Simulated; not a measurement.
Structure optimisation: bromine, Br2 molecule

Method: DFT, r2SCAN, plane waves (500 eV) with PAW, scalar-relativistic. The PAW files were generated under PBE, with cores re-solved for the functional.

k-point mesh 1×1×1, Fermi-Dirac smearing 0.01 eV, no spin polarisation. The box is fixed.

Starting structure:

```yaml
crystal:
  lattice:
    - [12.0, 0.0, 0.0]
    - [0.0, 12.3, 0.0]
    - [0.0, 0.0, 12.6]
  atoms:
    - { symbol: Br, position: [0.5, 0.5, 0.4087301587] }
    - { symbol: Br, position: [0.5, 0.5, 0.5912698413] }
hamiltonian:
  xc: r2scan
  pseudopotentials:
    kind: paw
    paw:
      Br: "pseudopotentials/Br.paw"
basis:
  ecutwfc: 500
  fft_grid_basis: typed
kpoints:
  mp_grid: { grid: [1, 1, 1], shift: [0, 0, 0] }
magnetization:
  spin_polarized: false
scf:
  occupations: { method: fermi_dirac, width: 0.01 }
relax:
  max_steps: 60
  f_tol: 0.01
output:
  write_density: true
  write_potential: true
  elf: true
  volumetric_format: npy
```

Problem. What is the relaxed bond length?

Solution. 2.288 Å (start 2.300 Å).

Timing: the r2SCAN relaxation behind this (2 atoms in its input) took 4.7 min of wall time on one thread of Intel Xeon Platinum 8259CL (Skylake/Cascade Lake). The host was shared, so the time is rough. The program was a development build.
